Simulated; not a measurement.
## All-electron DFT: HfHg

System: model HfHg built from the CsCl structure and then distorted, expanded.

All-electron LAPW; functional PBE; scalar-relativistic, point nuclei. Brillouin zone: 2×2×2 (half-step shift), Fermi–Dirac smearing of 0.15 eV; a denser mesh would shift the values. For a metal, stress, forces and moments on so few k-points can be far from the converged ones. Spin-restricted.

Extended XYZ with forces in eV/Å (pressure in GPa):

```xyz
2
Lattice="3.7745 0.0459 -0.0319 0.0459 3.7570 -0.0464 -0.0319 -0.0464 3.6070" Properties=species:S:1:pos:R:3:forces:R:3 pbc="T T T" pressure=-8.15
Hg    2.8884    3.7075    2.8240    0.0010   -0.0024    0.0597
Hf    4.7783    5.5827    4.5609   -0.0010    0.0024   -0.0597
```

Stress xx yy zz yz xz xy in GPa, positive in compression: -3.48 -4.49 -16.48 -0.83 -0.64 0.53.
